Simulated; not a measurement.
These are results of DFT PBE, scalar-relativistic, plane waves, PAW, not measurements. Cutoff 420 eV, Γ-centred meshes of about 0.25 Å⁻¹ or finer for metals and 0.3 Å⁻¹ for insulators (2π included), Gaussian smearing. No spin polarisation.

Temperature and zero-point effects are left out.

Compare these two cells of BP₂, each relaxed at this level.

1.

```
B P
1.0
     3.26348    0.00000    0.00000
    -1.63174    2.82626    0.00000
     0.00000    0.00000    8.86925
B P
2 4
Direct
  0.00000 0.00000 0.33698
  0.66667 0.33333 0.04195
  0.00000 0.00000 0.55974
  0.66667 0.33333 0.26489
  0.33333 0.66667 0.96937
  0.66667 0.33333 0.69407
```

2.

```
B P
1.0
     3.27446    0.00000    0.00000
     1.34174    4.82556    0.00000
     0.06923    1.47491    5.29833
B P
2 4
Direct
  0.48358 0.05307 0.83549
  0.51642 0.94693 0.16451
  0.50769 0.45630 0.70469
  0.49231 0.54370 0.29531
  0.04881 0.90966 0.70585
  0.95119 0.09034 0.29415
```

Question: Which is lower in energy, and by how much?

Answer: Cell 1 is lower, by 177 meV/atom. Cell 1 has space group P3m1 (No. 156), 13.6 Å³/atom and no gap on its mesh; cell 2 has space group P-1 (No. 2), 14.0 Å³/atom and no gap. Counting P atoms around B (those within 1.25 times the shortest such distance or 1.15 times the sum of covalent radii), cell 1 has B 4 and cell 2 has B 3. Cell 1 holds P–P nets (shortest 2.23 Å); cell 2 holds B–B pairs (shortest 1.74 Å) and P–P chains (shortest 2.18 Å). In cell 1, B on its first site is surrounded by 4 P at 1.98–1.99 Å; around B on its second site lie 4 P at 1.98–1.99 Å; P on its first site is surrounded by 1 B at 1.98 Å and 3 P at 2.23 Å; 3 more sites not described. In cell 2, around B lie 1 B at 1.74 Å and 3 P at 1.97–1.99 Å; around P on its first site lie 1 B at 1.98 Å, 1 P at 2.18 Å and 1 P at 2.37 Å; P on its second site is surrounded by 2 B at 1.97–1.99 Å, 1 P at 2.20 Å and 1 P at 2.37 Å. Both come from trial cells of a structure search.

No dispersion correction is applied, so the spacing and binding between layers, chains or molecules are poorly described (P3m1), and this can change margins and order among such cells. With atoms moved at random, cell 1 came back. Cell 2 had no clear such test and can be a saddle point.

Wall time of the runs, where recorded: PBE cell relaxation (2 runs, 6 atoms), 58 s to 2.8 min each on one thread; PBE phonon run, 6.6 min on 3 threads. They ran on Intel Xeon at 2.7 GHz. Launch command of the longest: `dft run input.yaml --threads 3 --pin off --max-ram 7680MiB --backend cpu --events-out ev --progress --plain --runs-dir out`. The times give a sense of scale, and aren't a controlled comparison. The hosts were shared with other jobs. The program was a development build.
